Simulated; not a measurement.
All numbers below come from DFT PBE, scalar-relativistic, plane waves, PAW, and for the lanthanide a 4f-in-core norm-conserving potential. Cutoff 630 eV, Γ-centred meshes of about 0.25 Å⁻¹ or finer for metals and 0.3 Å⁻¹ for insulators (2π included), Gaussian smearing. No spin polarisation.

Temperature and zero-point effects are left out.

Two forms of DyY2O were relaxed alike.

A. Space group R-3m (No. 166), trigonal, a = 3.517 Å, c = 26.078 Å. Y is surrounded by 3 O at 2.45 Å, 9 Y at 3.41–3.52 Å and 3 Dy at 3.60 Å; around Dy lie 6 Dy at 3.52 Å and 6 Y at 3.60 Å; O has 6 Y at 2.45 Å.

B. Space group Immm (No. 71), orthorhombic, a = 3.587 Å, b = 4.772 Å, c = 10.912 Å. Around Y lie 2 O at 2.45 Å, 1 Y at 3.34 Å, 4 Dy at 3.42 Å, 6 Y at 3.59–3.66 Å and 1 Dy at 3.79 Å; Dy is surrounded by 2 O at 2.39 Å, 8 Y at 3.42 Å, 2 Dy at 3.59 Å and 2 Y at 3.79 Å; O is surrounded by 2 Dy at 2.39 Å and 4 Y at 2.45 Å.

**Question.** Which is lower in energy, and by how much?

**Answer.** B is lower, by 34 meV/atom. A has space group R-3m (No. 166), 23.3 Å³/atom and no gap on its mesh; B has space group Immm (No. 71), 23.3 Å³/atom and no gap. Both come from trial cells of a structure search.

In R-3m, Immm an odd number of valence electrons (the lanthanide is held trivalent, its 4f shell in the core) allows no gap without spin; another valence of the lanthanide, a larger cell or a magnetic state could open one. With atoms moved at random, B came back. A had no clear such test and can be a saddle point.

The lanthanide is trivalent by construction, without f bands, f moments or other valences.

Wall time of the runs, where recorded: PBE cell relaxation (2 runs, 4 atoms), 1.9 to 3.2 min each on one thread; PBE phonon run, 19 min on 3 threads. They ran on Intel Xeon 6975P-C (Granite Rapids). Launch command of the longest: `dft run input.yaml --threads 3 --pin off --max-ram 8448MiB --backend cpu --events-out ev --progress --plain --runs-dir out`. Each time covers all that its run computed. The hosts were shared, and the program was a development build.
